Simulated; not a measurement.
A trial structure of Ga₃P was built thus: random cell by space group and Wyckoff sites (P6_3/mmc, No. 194). Its size is a rough estimate.

```cif
data_structure
_symmetry_space_group_name_H-M 'P6_3/mmc'
_symmetry_Int_Tables_number 194
_cell_length_a 4.5050
_cell_length_b 4.5050
_cell_length_c 8.8853
_cell_angle_alpha 90.000
_cell_angle_beta 90.000
_cell_angle_gamma 120.000
_cell_volume 156.17
loop_
_atom_site_label
_atom_site_type_symbol
_atom_site_symmetry_multiplicity
_atom_site_Wyckoff_symbol
_atom_site_fract_x
_atom_site_fract_y
_atom_site_fract_z
_atom_site_occupancy
Ga1 Ga 2 b 0.00000 0.00000 0.25000 1
Ga2 Ga 4 f 0.33333 0.66667 0.90579 1
P1 P 2 a 0.00000 0.00000 0.00000 1
```

Method: DFT PBE, scalar-relativistic, plane waves, PAW. Cutoff 420 eV, Gaussian smearing, Γ-centred meshes. Cell and atoms relax first on a coarse mesh, the cell is then made exact in the group found at 0.06 to 0.08 Å, and last on a converged mesh; the steps can't lower the symmetry of their start. No spin polarisation.

A guess keeps its type if space group and coordination stay and the shape of the cell changes little (axis ratios within about 15 %, angles within 6°); the volume may change.

Q: Does it keep its structure type, or change into something else?

A: It doesn't keep its type. The symmetry stays P6_3/mmc (No. 194). The volume per atom grows by 1.5 %, from 19.5 to 19.8 Å³. The shortest distance goes from 2.22 Å (Ga–P) to 2.55 Å (Ga–P). The ratio c/a of the conventional cell changes by a factor of 1.88. Counting neighbours within 15 % of an atom's shortest distance, the start has Ga 2/10, P 2 and the end Ga 6, P 6. In detail, at the end Ga on a site of symmetry -6m2 is surrounded by 6 Ga at 2.90 Å, 2 P at 3.41 Å and 6 Ga at 3.67 Å; Ga on a site of symmetry 3m has 3 P at 2.55 Å and 3 Ga at 2.90 Å; around P lie 6 Ga at 2.55 Å and 2 Ga at 3.41 Å.

```
Ga P
1.0
     3.66546    0.00000    0.00000
    -1.83273    3.17438    0.00000
     0.00000    0.00000   13.62581
Ga P
6 2
Cartesian
  0.0000 0.0000 3.4065
  0.0000 0.0000 10.2194
  0.0000 2.1163 12.2080
  1.8327 1.0581 5.3951
  1.8327 1.0581 1.4178
  0.0000 2.1163 8.2307
  0.0000 0.0000 0.0000
  0.0000 0.0000 6.8129
```

The last run used a 12×12×4 mesh (in the run's order of axes) for its 8-atom cell and Gaussian smearing of 0.10 eV. A structure relaxed within its symmetry needn't be a true minimum. Another cell of the same search, in P-4m2, lies 118 meV/atom lower, so this cell isn't the stable form at this level.

In counts of neighbours, a slash parts the counts of unlike sites.

Cost: 3 of the runs behind this (PBE cell relaxation; inputs of 4 to 8 atoms) took 37 s to 2.4 min of wall time each, on one thread of Intel Xeon 6975P-C (Granite Rapids). Launch command: `dft run input.yaml --threads 1 --pin off --max-ram 2560MiB --backend cpu --events-out ev --progress --plain --runs-dir out`. The hosts were shared, so the times are rough. The program was a development build.
